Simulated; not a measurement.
Theory: DFT PBE, scalar-relativistic, plane waves, PAW. All cells share a 420 eV cutoff and Γ-centred k meshes spaced at most about 0.3 Å⁻¹ (about 0.25 or finer for metals, 2π included). No spin polarisation.

These are static total energies at zero pressure.

Compare these two cells of Ti3C, each relaxed at this level.

1.

```
CELL_PARAMETERS angstrom
-1.54065 2.09503 4.54474
1.54065 -2.09503 4.54474
1.54065 2.09503 -4.54474
ATOMIC_POSITIONS crystal
Ti 0.50000 0.00000 0.50000
Ti 0.84265 0.34265 0.50000
Ti 0.15735 0.65735 0.50000
C 0.00000 0.00000 0.00000
```

2.

```
CELL_PARAMETERS angstrom
5.27095 0.00000 0.00000
-2.63547 4.56477 0.00000
0.00000 0.00000 4.86048
ATOMIC_POSITIONS crystal
Ti 0.65775 0.00000 0.25499
Ti 0.00000 0.65775 0.25499
Ti 0.34225 0.34225 0.25499
Ti 0.00000 0.34225 0.74501
Ti 0.34225 0.00000 0.74501
Ti 0.65775 0.65775 0.74501
C 0.33333 0.66667 0.50000
C 0.66667 0.33333 0.50000
```

Task: Which would you expect to be lower, and how large is the difference?

Result: Cell 1 is lower, by 24 meV/atom. Cell 1 has space group Immm (No. 71), 14.7 Å³/atom and no gap on its mesh; cell 2 has space group P-31m (No. 162), 14.6 Å³/atom and no gap. Counting Ti atoms around C (those within 1.25 times the shortest such distance or 1.15 times the sum of covalent radii), cell 1 and cell 2 both have C 6. Both come from invented guesses. The lowest form computed isn't among them: it has space group P-3m1 (No. 164), 14.4 Å³/atom and lies 14 meV/atom below the best shown.

For metals, differences of a few meV/atom aren't resolved. Cells relaxed within their symmetry can be saddle points. Some structure types and database cells were kept out of the candidates from the start, so a known form may be missing.
